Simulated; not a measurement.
**Guessed and relaxed cells of Fe2O3**

A trial structure of Fe2O3 was built thus: 4-, 6-connected net, the two elements on its two kinds of vertex (P6/mmm, No. 191). Its size is a rough estimate.

start.cif

```cif
data_structure
_symmetry_space_group_name_H-M 'P6/mmm'
_symmetry_Int_Tables_number 191
_cell_length_a 5.0869
_cell_length_b 5.0869
_cell_length_c 2.6544
_cell_angle_alpha 90.000
_cell_angle_beta 90.000
_cell_angle_gamma 120.000
_cell_volume 59.48
loop_
_atom_site_label
_atom_site_type_symbol
_atom_site_symmetry_multiplicity
_atom_site_Wyckoff_symbol
_atom_site_fract_x
_atom_site_fract_y
_atom_site_fract_z
_atom_site_occupancy
Fe1 Fe 2 d 0.33333 0.66667 0.50000 1
O1 O 3 f 0.50000 0.50000 0.00000 1
```

All numbers below come from DFT PBE, scalar-relativistic, plane waves, PAW. Cutoff 420 eV, Gaussian smearing, Γ-centred meshes. Cell and atoms relax first on a coarse mesh and then on a finer one. In between, the cell is made exact in the group found at 0.06 Å. In metals the finer mesh still leaves noise of several meV/atom or more. The steps can't lower the symmetry of their start. Collinear spin, starting moments Fe 4.0 (×2) μB.

end.cif

```cif
data_structure
_symmetry_space_group_name_H-M 'P6/mmm'
_symmetry_Int_Tables_number 191
_cell_length_a 5.3444
_cell_length_b 5.3444
_cell_length_c 2.6287
_cell_angle_alpha 90.000
_cell_angle_beta 90.000
_cell_angle_gamma 120.000
_cell_volume 65.02
loop_
_atom_site_label
_atom_site_type_symbol
_atom_site_symmetry_multiplicity
_atom_site_Wyckoff_symbol
_atom_site_fract_x
_atom_site_fract_y
_atom_site_fract_z
_atom_site_occupancy
Fe1 Fe 2 d 0.33333 0.66667 0.50000 1
O1 O 3 f 0.50000 0.50000 0.00000 1
```

The symmetry stays P6/mmm (No. 191). The volume per atom grows by 9.3 %, from 11.9 to 13.0 Å³. The shortest distance goes from 1.98 Å (Fe–O) to 2.03 Å (Fe–O).

| Quantity | Value |
| --- | --- |
| Volume per atom | 13.00 Å³ |
| Density | 4.08 g/cm³ |
| Gap on the 12×12×14 mesh of the 5-atom cell | 0 eV (a metal) |
| Net moment per atom | 1.70 μB |
| Moment by site | Fe 3.4 (×2); O 0.3 (×3) μB |

The last run used collinear spin and Gaussian smearing of 0.10 eV. In such compounds of Fe a zero gap at this level may well be an artefact, since no Hubbard U is applied. Another magnetic order may lie lower. A structure relaxed within its symmetry needn't be a true minimum. In all, the 3 runs took 3.8 min on 1 thread of Arm Neoverse V2, on a shared host. Site moments count only spheres around the atoms; the net moment includes the space between them.
